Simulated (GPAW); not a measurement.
The system is CeO.

```
CELL_PARAMETERS angstrom
2.88810 0.00000 0.00000
0.00000 2.88810 0.00000
0.00000 0.00000 2.88810
ATOMIC_POSITIONS crystal
Ce 0.00000 0.00000 0.00000
O 0.50000 0.50000 0.50000
```

The cell comes from a database or a generator and needn't be the stable form of this composition.

Base run:

```yaml
Program: GPAW 26.7.0
Functional: PBE
Potentials_or_basis: GPAW PAW data sets (gpaw-data 1.2.1)
Cutoff: 600 eV
Basis: pw
k_mesh: 7 × 7 × 7
Occupations: gaussian, width 0.05 eV
Spin: collinear spin, random start
Starting_moments: "[0.8, 0.0] μB"
Fixed_moment: 0.8 μB
Hubbard_terms: Ce f U = 8 eV
```

Its results: pressure 48.0 GPa; net moment 0.80 μB per cell.

Question: The run is repeated on the same cell with these changes: fixed moment from 0.8 μB to none; moments at the start from [0.8, 0.0] to [-0.22, 0.0]. What comes out?

Answer: Pressure 46.3 GPa; net moment 0.00 μB per cell.

Caveats: the cutoff is short for stress and forces, so pressures can be off by a GPa or more; one-centre terms of the f shell are cut off; the magnetic or orbital state may not be the lowest; the pressure on the cell as given is tens of GPa; the total moment is fixed, so each spin has its own Fermi level (some runs).

Timing: of two timed runs behind this (inputs of 2 atoms), the shorter took 49 s of wall time and the longer 8.9 min, on one thread of Intel Xeon at 2.5 GHz (Skylake/Cascade Lake). The hosts were shared with other jobs, which can slow a run.
